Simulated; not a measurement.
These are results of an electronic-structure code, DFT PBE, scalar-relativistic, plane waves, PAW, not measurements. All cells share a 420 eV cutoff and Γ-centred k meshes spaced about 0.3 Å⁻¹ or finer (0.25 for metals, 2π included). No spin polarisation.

Temperature and zero-point effects are left out.

Two forms of BeCd₂S₃ were relaxed alike.

A.

Space group Imm2 (No. 44). a = 3.869 Å, b = 11.762 Å, c = 5.672 Å, α = 90.00°, β = 90.00°, γ = 90.00°
```
atom  site  symmetry       x       y       z
  Be    2a       mm2  0.0000  0.0000  0.9901
  Cd    4d       m.. 0.5000  0.1594  0.4930
   S    2b       mm2  0.5000  0.0000  0.1880
   S    4d       m.. 0.5000  0.3519  0.2830
```

B.

Space group Cc (No. 9). a = 6.762 Å, b = 11.931 Å, c = 6.680 Å, α = 90.00°, β = 107.89°, γ = 90.00°
| atom | site | symmetry | x | y | z |
| --- | --- | --- | --- | --- | --- |
| Be | 4a | 1 | 0.5037 | 0.4244 | 0.5063 |
| Cd | 4a | 1 | 0.5048 | 0.0858 | 0.5017 |
| Cd | 4a | 1 | 0.9968 | 0.2398 | 0.5006 |
| S | 4a | 1 | 0.8323 | 0.4147 | 0.6033 |
| S | 4a | 1 | 0.9003 | 0.0609 | 0.6613 |
| S | 4a | 1 | 0.3871 | 0.2756 | 0.6020 |

**Question.** Which form is favoured at zero pressure, and by what margin per atom?

**Answer.** B is lower, by 13 meV/atom. A has Be and Cd ordered on zinc blende sites, space group Imm2 (No. 44), 21.5 Å³/atom and a gap of 1.67 eV on its mesh; B has Be and Cd ordered on zinc blende sites, space group Cc (No. 9), 21.4 Å³/atom and a gap of 1.82 eV. In A, around Be lie 2 S at 2.10 Å and 2 S at 2.24 Å; Cd has 4 S at 2.54–2.56 Å; around S on a site of symmetry mm2 lie 2 Be at 2.24 Å and 2 Cd at 2.55 Å; 1 more site not described. In B, Be has 4 S at 2.12–2.20 Å; around Cd on its first site lie 4 S at 2.54–2.57 Å; S on its first site has 1 Be at 2.12 Å and 3 Cd at 2.54–2.56 Å; 3 more sites not described. Both come from trial cells of a structure search, whose lowest cell (Cmc2_1, 21.4 Å³/atom) lies 16 meV/atom below the lower of the two.

Kohn–Sham gaps at this level usually fall short of measured ones. With atoms moved at random, A and B came back. Some types were kept out of the candidates beforehand, so the set may lack a known form.

Timing: 3 of the runs behind this (PBE cell relaxation; inputs of 6 to 12 atoms) needed 2.5 to 5.8 min of wall time each, on one thread of Intel Xeon at 2.7 GHz. Launch command: `dft run input.yaml --threads 1 --pin off --max-ram 2560MiB --backend cpu --events-out ev --progress --plain --runs-dir out`. The hosts were shared, so the times are rough. The program was a development build.
